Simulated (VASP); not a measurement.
# VASP 6.6.1 run: Mg₂Sn

INCAR

```
IBRION = -1
LCHARG = .FALSE.
LASPH = .TRUE.
LREAL = .FALSE.
EDIFF = 1E-7
SIGMA = 0.02
LWAVE = .FALSE.
NBANDS = 16
ENCUT = 520
PREC = Accurate
ALGO = Fast
GGA = PS
ISIF = 2
ISMEAR = -1
NSW = 0
NELM = 60
```

KPOINTS

```
KPOINTS created by Atomic Simulation Environment
0
Gamma
6 6 6
0 0 0
```

POSCAR

```
Sn Mg
 1.0000000000000000
     0.0000000000000000    3.3799352828128368    3.3799352828128368
     3.3799352828128368   -0.0000000000000000    3.3799352828128368
     3.3799352828128368    3.3799352828128368    0.0000000000000000
 Sn  Mg
   1   2
Cartesian
 -0.0000000000000000  0.0000000000000000 -0.0000000000000000
  1.6899676414064184  1.6899676414064184  1.6899676414064184
  5.0699029242192548  5.0699029242192548  5.0699029242192548
```

The recommended PBE PAW datasets give the neutral cell 18 valence electrons.

Command

```
mpirun -np 1 vasp_std
```

OSZICAR

```
N       E                     dE             d eps       ncg     rms          rms(c)
DAV:   1     0.945254187342E+02    0.94525E+02   -0.83456E+03   512   0.119E+03
DAV:   2    -0.795242076421E+00   -0.95321E+02   -0.92465E+02   536   0.292E+02
DAV:   3    -0.844087406239E+01   -0.76456E+01   -0.75991E+01   656   0.753E+01
DAV:   4    -0.864647268792E+01   -0.20560E+00   -0.20556E+00   648   0.133E+01
DAV:   5    -0.865512429620E+01   -0.86516E-02   -0.86512E-02   720   0.250E+00    0.334E+00
RMM:   6    -0.838466443452E+01    0.27046E+00   -0.15602E-01   627   0.161E+00    0.189E+00
RMM:   7    -0.830634027106E+01    0.78324E-01   -0.19102E-01   637   0.287E+00    0.409E-01
RMM:   8    -0.830528176769E+01    0.10585E-02   -0.16442E-02   672   0.145E+00    0.180E-01
RMM:   9    -0.830543799399E+01   -0.15623E-03   -0.41378E-03   740   0.414E-01    0.600E-02
RMM:  10    -0.830539944539E+01    0.38549E-04   -0.67867E-04   768   0.222E-01    0.228E-02
RMM:  11    -0.830540604817E+01   -0.66028E-05   -0.15970E-04   804   0.937E-02    0.176E-02
RMM:  12    -0.830540229482E+01    0.37534E-05   -0.22466E-05   700   0.497E-02    0.862E-03
RMM:  13    -0.830540050330E+01    0.17915E-05   -0.94948E-06   671   0.255E-02    0.563E-03
RMM:  14    -0.830540077727E+01   -0.27397E-06   -0.30931E-06   770   0.137E-02    0.144E-03
RMM:  15    -0.830540088716E+01   -0.10989E-06   -0.43110E-07   626   0.522E-03    0.114E-03
RMM:  16    -0.830540089183E+01   -0.46662E-08   -0.85984E-08   365   0.283E-03
   1 F= -.83054009E+01 E0= -.83053099E+01  d E =-.181978E-03
```

From OUTCAR

```
k-points           NKPTS =     16   k-points in BZ     NKDIM =     16   number of bands    NBANDS=     16

   NELECT =      18.0000    total number of electrons

   dimension x,y,z NGX =    36 NGY =   36 NGZ =   36
   dimension x,y,z NGXF=    72 NGYF=   72 NGZF=   72

  energy-cutoff  :      520.00
  volume of cell :       77.22
      direct lattice vectors                 reciprocal lattice vectors
     0.000000000  3.379935283  3.379935283    -0.147931827  0.147931827  0.147931827
     3.379935283  0.000000000  3.379935283     0.147931827 -0.147931827  0.147931827
     3.379935283  3.379935283  0.000000000     0.147931827  0.147931827 -0.147931827

 k-points in reciprocal lattice and weights: KPOINTS created by Atomic Simulation Env
   0.00000000  0.00000000  0.00000000       0.005
   0.16666667  0.00000000  0.00000000       0.037
   0.33333333  0.00000000  0.00000000       0.037
   0.50000000  0.00000000  0.00000000       0.019
   0.16666667  0.16666667  0.00000000       0.028
   0.33333333  0.16666667  0.00000000       0.111
   0.50000000  0.16666667  0.00000000       0.111
  -0.33333333  0.16666667  0.00000000       0.111
   ...

 E-fermi :   4.1253

 k-point     1 :       0.0000    0.0000    0.0000
  band No.  band energies     occupation
      1     -16.6899      2.00000
      2     -16.6899      2.00000
      3     -16.6899      2.00000
      4     -16.6507      2.00000
      5     -16.6507      2.00000
      6      -4.9319      2.00000
      7       4.1899      0.07641
      8       4.1899      0.07640
      9       4.1899      0.07640
     10       5.5486      0.00000
     11       6.3527      0.00000
     12       6.3527      0.00000
     13       6.3527      0.00000
     14       8.2608      0.00000
     15       9.6569      0.00000
     16       9.6569      0.00000

 k-point     2 :       0.1667    0.0000    0.0000
  band No.  band energies     occupation
      1     -16.6897      2.00000
      2     -16.6890      2.00000
      3     -16.6890      2.00000
      4     -16.6506      2.00000
      5     -16.6506      2.00000
      6      -4.7096      2.00000
      7       2.3304      2.00000
      8       3.8918      1.99998
      9       3.8918      1.99998
     10       5.5469      0.00000
     11       6.7780      0.00000
     12       6.7780      0.00000
     13       7.5950      0.00000
     14       8.5867      0.00000
     15       8.5867      0.00000
     16       9.1064      0.00000

 k-point     3 :       0.3333    0.0000    0.0000
  band No.  band energies     occupation
      1     -16.6894      2.00000
      2     -16.6873      2.00000
      3     -16.6873      2.00000
      4     -16.6503      2.00000
      5     -16.6503      2.00000
      6      -4.1224      2.00000
      7       0.3162      2.00000
      8       3.5059      2.00000
      9       3.5059      2.00000
     10       5.0333      0.00000
     11       6.6467      0.00000
     12       6.6467      0.00000
     13       8.3963      0.00000
     14       9.4033      0.00000
     15       9.4033      0.00000
     16       9.7723      0.00000

 ...

  Total       -0.1841763     -0.1841763     -0.1841763     -0.0000000      0.0000000     -0.0000000
  in kB       -3.8211074     -3.8211074     -3.8211074     -0.0000000      0.0000000     -0.0000000
  external PRESSURE =      -3.8211074 kB  Pullay stress =       0.0000000 kB

 POSITION                                       TOTAL-FORCE (eV/Angst)
 -----------------------------------------------------------------------------------
      0.00000      0.00000      0.00000         0.000000      0.000000     -0.000000
      1.68997      1.68997      1.68997        -0.000000     -0.000000     -0.000000
      5.06990      5.06990      5.06990         0.000000      0.000000      0.000000
 -----------------------------------------------------------------------------------
    total drift:                               -0.000000      0.000000      0.000000

  FREE ENERGIE OF THE ION-ELECTRON SYSTEM (eV)
  ---------------------------------------------------
  free  energy   TOTEN  =        -8.3054008918 eV

  energy  without entropy=       -8.3052189142  energy(sigma->0) =       -8.30530990
```

It converged. Results: gap between bands v and c on the k mesh -0.13 eV (bands overlap: a metal); least direct gap on the k mesh 1.36 eV; pressure -0.4 GPa. Band v is the last that the valence electrons fill when counted band by band, and c is the next.

On sound settings PBEsol gives a gap of -0.13 eV on its mesh and a pressure of -0.4 GPa for the intended cell.

The run took about 23 s on one core of a shared host (Intel Xeon Platinum 8488C) and held 0.21 GiB at most.
